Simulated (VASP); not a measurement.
# From an unnamed-code input to VASP: CsBr (strained rocksalt)

Unnamed-code input

```yaml
crystal:
  lattice:
    - [0.0, 3.5095860932, 3.5095860932]
    - [3.5095860932, 0.0, 3.5095860932]
    - [3.5095860932, 3.5095860932, 0.0]
  atoms:
    - { symbol: Cs, position: [0.0, 0.0, 0.0] }
    - { symbol: Br, position: [0.5, 0.5, 0.5] }
kpoints:
  mp_grid: { grid: [6, 6, 6] }
  band_path:
    path:
      - [0.0, 0.0, 0.0]
      - [0.5, 0.0, 0.5]
      - [0.625, 0.25, 0.625]
      - [0.375, 0.375, 0.75]
      - [0.5, 0.5, 0.5]
      - [0.5, 0.25, 0.75]
    npoints: 1
hamiltonian:
  xc: pbe
scf:
  occupations: { method: fermi_dirac, width: 0.02 }
  n_extra_bands: 4
output:
  forces: true
  stress: true
  eigenvalues: true
```

**Question.** Write VASP inputs for this cell and level of theory.

**Answer.** 

INCAR

```
IBRION = -1
LASPH = .TRUE.
PREC = Accurate
NBANDS = 15
NELM = 120
SIGMA = 0.02
ENCUT = 520
ISIF = 2
LREAL = .FALSE.
EDIFF = 1E-7
LCHARG = .FALSE.
LWAVE = .FALSE.
NSW = 0
GGA = PE
ISMEAR = -1
```

KPOINTS

```
KPOINTS created by Atomic Simulation Environment
0
Gamma
6 6 6
0 0 0
```

KPOINTS_OPT

```
special points
6
Reciprocal
0.0000000000 0.0000000000 0.0000000000 1
0.5000000000 0.0000000000 0.5000000000 1
0.6250000000 0.2500000000 0.6250000000 1
0.3750000000 0.3750000000 0.7500000000 1
0.5000000000 0.5000000000 0.5000000000 1
0.5000000000 0.2500000000 0.7500000000 1
```

POSCAR

```
Cs Br
 1.0000000000000000
     0.0000000000000000    3.5095860931999998    3.5095860931999998
     3.5095860931999998    0.0000000000000000    3.5095860931999998
     3.5095860931999998    3.5095860931999998    0.0000000000000000
 Cs  Br
   1   1
Cartesian
  0.0000000000000000  0.0000000000000000  0.0000000000000000
  3.5095860931999998  3.5095860931999998  3.5095860931999998
```

VASP ran with the recommended PBE PAW datasets (16 valence electrons in the cell). Other inputs would serve too.

|  | unnamed code | VASP |
| --- | --- | --- |
| gap between bands v and c | 4.66 eV | 4.65 eV |
| least direct gap | 4.68 eV | 4.66 eV |
| pressure | 2.4 GPa | 2.4 GPa |

The two codes use different PAW datasets and cutoffs. VASP's cell holds 16 valence electrons and the unnamed code's 16. The unnamed code's stress includes a Pulay correction; VASP's doesn't.

The PBE single point behind this (2 atoms in its input) took 12 s of wall time on one MPI rank of Intel Xeon 6975P-C. The command was `mpirun -np 1 vasp_std`. The host was shared, so the time is rough.
